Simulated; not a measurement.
What strain does to Rb₂ICl (ordering on rocksalt)

Rb₂ICl, ordered on the rocksalt lattice (R-3m) with 4 atoms a cell, relaxed with r2SCAN. It is trigonal, R-3m (No. 166); conventional cell a = 4.929 Å, c = 24.405 Å, 42.79 Å³ an atom. Around Cl lie 6 Rb at 3.37 Å; around I lie 6 Rb at 3.64 Å; around Rb lie 3 Cl at 3.37 Å and 3 I at 3.64 Å.

The axes x, y and z are those of this cell:
```yaml
crystal:
  lattice:
    - [2.46441, 1.42283, 8.13513]
    - [-2.46441, 1.42283, 8.13513]
    - [0.00000, -2.84566, 8.13513]
  atoms:
    - { symbol: Cl, position: [0.00000, 0.00000, 0.00000] }
    - { symbol: I, position: [0.50000, 0.50000, 0.50000] }
    - { symbol: Rb, position: [0.25967, 0.25967, 0.25967] }
    - { symbol: Rb, position: [0.74033, 0.74033, 0.74033] }
```

Unstrained: The PBE gap is direct at Γ: 3.787 eV. With r2SCAN the gap is 4.342 eV and direct, at Γ. With HSE06 the gap is 4.793 eV and direct, at Γ. Meshes: PBE 6×6×6, r2SCAN 6×6×6, HSE06 4×4×4. Strains are changes of length per length. After each strain the atoms were relaxed again with r2SCAN within the symmetry that the strain leaves, so tilts or polar shifts that break it weren't tested; points keep the names that they have in the unstrained zone. No spin polarisation and no zero-point or thermal motion; the cell was built from a prototype and may be hypothetical.

Changes of the least gap in eV (an overlap counts as a negative gap):
```tsv
strain	volume change (%)	space group	PBE	r2SCAN	HSE06	energy rise, r2SCAN (meV/atom)
biaxial -5.08 % in x and y, z held	-9.9	R-3m	+0.092	+0.084	+0.102	24.2
uniaxial +2.93 % along z	+2.9	R-3m	-0.120	-0.127	–	2.0
```

Biaxial -5.08 % in x and y, z held. HSE06: the gap goes from 4.793 to 4.895 eV (+0.102 eV); with r2SCAN the top three valence levels at Γ, grouped 2+1 from the top over 478 meV, become 2+1 over 690 meV. Stress change with r2SCAN, compression positive: xx +1.94, yy +1.94, zz +1.56 GPa.

Uniaxial +2.93 % along z, other directions held. r2SCAN: the gap goes from 4.342 to 4.215 eV (-0.127 eV); with r2SCAN the top three valence levels at Γ, grouped 2+1 from the top over 478 meV, become 2+1 over 539 meV. Stress change with r2SCAN, compression positive: xx -0.28, yy -0.28, zz -0.53 GPa.

No spin-orbit coupling is included; it can move band edges with weight on the heavy atoms by tenths of an eV.

The splittings at Γ are without spin-orbit coupling, which regroups them where it is of like size or larger.

Wall time of the runs with 4 atoms in the input: PBE single point (2 runs), 5.4 to 5.7 s each on 4 threads; r2SCAN single point (3 runs), 11 to 40 s each on 2 to 4 threads; PBE band structure, 28 s on 2 threads; PBE relaxation, 60 s on 2 threads; r2SCAN relaxation, 1.8 min on 2 threads; HSE06 single point (2 runs), 2.7 to 15 min each on 2 to 4 threads. The processor wasn't recorded. This isn't a like-for-like benchmark. The program was a development build.
